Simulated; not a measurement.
**AlN: settings compared**

Run with:

```bash
dft run input.yaml --threads 1 --pin off --max-ram 2560MiB --backend cpu --events-out ev --progress --plain --runs-dir out
```

Input:

```yaml
crystal:
  lattice:
    - [0.0, 2.177729, 2.177729]
    - [2.177729, 0.0, 2.177729]
    - [2.177729, 2.177729, 0.0]
  atoms:
    - { symbol: Al, position: [0.0, 0.0, 0.0] }
    - { symbol: "N", position: [0.5, 0.5, 0.5] }
  symmetry: { tolerance: 0.0003 }
kpoints:
  mp_grid: { grid: [7, 7, 7], shift: [0, 0, 0] }
magnetization:
  spin_polarized: false
scf:
  occupations: { method: fermi_dirac }
hamiltonian:
  pseudopotentials: { kind: paw }
  xc: pbe
basis:
  ecutwfc: 420
output:
  forces: true
  stress: true
  eigenvalues: true
  write_density: true
  write_potential: true
  elf: true
  volumetric_format: npy
```

Origin of the cell: a known structure type with other elements, at an estimated volume, so it need not be a known compound.

The smearing width isn't typed, so it takes its default of 0.1 eV.

Output of this run (shortened):

```
Pseudopotentials: kind: paw
Pseudopotential: Al, paw, valence charge 3, recommended cutoff 420 eV (normal), Al.paw
Pseudopotential: N, paw, valence charge 5, recommended cutoff 420 eV (normal), N.paw
Functional definition: PBE
  exchange = pbe_x(kappa = kappa, mu = beta*pi^2/3)
  correlation = pbe_c(beta = beta)
Crystal: 2 atoms, lattice volume = 20.656 Å³
Basis set: ecut = 420 eV, 411 PW (Γ), exchange–correlation on 48×48×48 points (8 copies of the dense FFT grid, shifted against one another)
Bands: 8, of which v1, the nominal top of the filled ones, is band 4 counted from 1 (3 counted from 0)
Symmetry: 48 space group operations
Space group: Fm-3m (ITA 225), of the structure as read, at distance tolerance 8.2e-4 Å
k-points: 20 of 343
[… 4 lines left out …]
Initial density: superposition of atomic densities (neutral atoms: chi_scale 0, normalization atom), corrected by the library's trained network
Functional: x = pbe(κ = 0.804, μ = 0.219515), c = pbe(β = 0.066725)
SCF iter   1: F=—  HF=-923.439878 eV  Δρ=9.80e-4  dr2=7.51e-5
SCF iter   2: F=—  HF=-923.439777 eV  Δρ=4.28e-4  dr2=1.17e-5
SCF iter   3: F=—  HF=-923.439813 eV  Δρ=1.72e-4  dr2=1.86e-6
SCF iter   4: F=-923.439819 eV  HF=-923.439819 eV  Δρ=5.94e-6  dr2=3.40e-9
SCF iter   5: F=-923.439819 eV  HF=-923.439819 eV  Δρ=3.86e-7  dr2=7.45e-12
SCF iter   6: F=-923.439819 eV  HF=-923.439819 eV  Δρ=1.70e-8  dr2=3.39e-14
SCF 1 converged in 6 iterations: F = -923.439819 eV  dr2 = 3.39e-14
SCF converged after 6 iterations
Free energy (F): -923.439819 eV
Harris-Foulkes:  -923.439819 eV  (|F-HF|=0.00e0)
Internal energy: -923.439819 eV  (E = F + TS)
E sigma→0 (E₀):  -923.439819 eV
Entropy (-TS):   -0.000000 eV (-0.000 meV/atom)
Fermi energy:    9.807303 eV
--- Per-component energies (eV) ---
  E_band       = 21.673344
  E_kinetic    = 152.773349
  E_local      = -191.092079  (includes V_loc(G=0)·N_el)
  E_nonlocal   = 52.992592
  E_hartree    = 67.258313
  E_xc         = -100.121780
  E_vxc        = -105.900914  (∫ρ·V_xc dr)
  E_paw        = -593.521182  (= ΣΔE_a)
  E_vpaw       = -21.616324  (= ΣTr[D̂ρ^β])
  E_aug_tail   = 0.000093  (compensation charges beyond the density's cutoff)
  E_ewald      = -311.729125
  E_smearing   = -0.000000  (= −TS)
  Σ components = -923.439819   (vs F -923.439819, Δ=0.00e0)
--- Forces (eV/Å), atoms counted from 1 ---
  atom   1  Al    -0.000000     0.000000    -0.000000
  atom   2  N      0.000000    -0.000000    -0.000000
  max |Σ_I F_I| component: 0.0 eV/Å
--- Stress (GPa, compression-positive) ---
      -33.768443       0.000000       0.000000
        0.000000     -33.768443      -0.000000
        0.000000       0.000000     -33.768443
  P = ⅓ Tr σ = -33.7684 GPa (-337.684 kbar)
```

The same input was run again with these changes:

1. `basis.ecutrho_ratio` default → 8; `hamiltonian.pseudopotentials` { kind: paw } → { kind: nc }
2. `basis.ecutwfc` 420 → "700 eV"
3. `scf.occupations.method` fermi_dirac → methfessel_paxton; `scf.occupations.width` default → 0.2; `scf.convergence.dr2_threshold` default → 1.0e-09; `kpoints.mp_grid.grid` [7, 7, 7] → [9, 9, 9]
4. `crystal.symmetry` misspelt as Symmetry; `scf.max_iter` default → 80

| run | end | SCF iterations | P (GPa) | max force component (eV/Å) | moment (μB) | ΔE(σ→0) (meV/atom) |
| --- | --- | --- | --- | --- | --- | --- |
| base | converged | 6 | -33.77 | 0.000 | – | 0 |
| 1 | converged | 7 | -24.42 | 0.000 | – | – |
| 2 | converged | 6 | -33.76 | 0.000 | – | -2.63 |
| 3 | converged | 5 | -33.74 | 0.000 | – | -0.85 |
| 4 | input refused | 0 | – | – | – | – |

Energies are compared only where functional, datasets, charge and starting cell are the same.

Caveats of the base run: the given cell is far from equilibrium, with atoms too close or a volume far off.

Run 1: the cutoff lies below the datasets' advice.
Run 3: wide smearing.

The base run took 0.8 s of wall time on 1 CPU thread(s) of a shared host, from the program's own first density.
